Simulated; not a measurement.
Method: DFT PBE, scalar-relativistic, plane waves, PAW. All cells share a 420 eV cutoff and Γ-centred k meshes spaced at most about 0.3 Å⁻¹ (about 0.25 or finer for metals, 2π included). No spin polarisation.

Temperature and zero-point effects are left out.

**Question.** Order these relaxed structures of Zn₂S by energy, lowest first, with the energy over the lowest of them.
A.

```
CELL_PARAMETERS angstrom
6.64700 0.00000 0.00000
-3.32350 5.75647 0.00000
0.00000 0.00000 6.32736
ATOMIC_POSITIONS crystal
Zn 0.44364 0.33779 0.33860
Zn 0.66221 0.10585 0.67194
Zn 0.89415 0.55636 0.00527
Zn 0.33779 0.44364 0.66140
Zn 0.10585 0.66221 0.32806
Zn 0.55636 0.89415 0.99473
S 0.48509 0.00000 0.33333
S 0.00000 0.48509 0.66667
S 0.51491 0.51491 0.00000
```

B.

```
CELL_PARAMETERS angstrom
0.00000 3.09108 3.09108
3.09108 0.00000 3.09108
3.09108 3.09108 0.00000
ATOMIC_POSITIONS crystal
Zn 0.25000 0.25000 0.25000
Zn 0.75000 0.75000 0.75000
S 0.50000 0.50000 0.50000
```

C.

```
CELL_PARAMETERS angstrom
3.51188 0.00000 0.00000
0.00000 3.51188 0.00000
0.00000 0.00000 8.48374
ATOMIC_POSITIONS crystal
Zn 0.50000 0.00000 0.65484
Zn 0.00000 0.50000 0.34516
Zn 0.00000 0.50000 0.95705
Zn 0.50000 0.00000 0.04295
S 0.00000 0.50000 0.66655
S 0.50000 0.00000 0.33345
```

D.

```
CELL_PARAMETERS angstrom
7.07300 0.00000 0.00000
-3.53650 6.12540 0.00000
0.00000 0.00000 3.67003
ATOMIC_POSITIONS crystal
Zn 0.27724 0.00000 0.00000
Zn 0.72276 0.72276 0.00000
Zn 0.00000 0.27724 0.00000
Zn 0.58586 0.00000 0.50000
Zn 0.41414 0.41414 0.50000
Zn 0.00000 0.58586 0.50000
S 0.33333 0.66667 0.00000
S 0.66667 0.33333 0.00000
S 0.00000 0.00000 0.50000
```

**Answer.** C (0 meV/atom), A (22 meV/atom), D (376 meV/atom), B (396 meV/atom). Forms: C P4/nmm; A P3_121; D P-62m; B anti-fluorite type, Fm-3m. Counting S atoms around Zn (those within 1.25 times the shortest such distance or 1.15 times the sum of covalent radii, 1.27 where that leaves under three; a plus sign parts nearer from farther groups; the shortest distance is added where it exceeds 1.18 times the sum of covalent radii; a slash parts the counts of unlike sites): C has Zn 1/4+1; A has Zn 2; D has Zn 4/5 from 2.8 Å; B has Zn 4. All come from invented guesses. The lowest form computed isn't among them: it has space group C2 (No. 5), 19.8 Å³/atom and lies 156 meV/atom below the best shown.

The k mesh leaves some 4 meV/atom of noise in the energy of each metallic cell. Cells relaxed within their symmetry can be saddle points. Some structure types and database cells were kept out of the candidates from the start, so a known form may be missing.
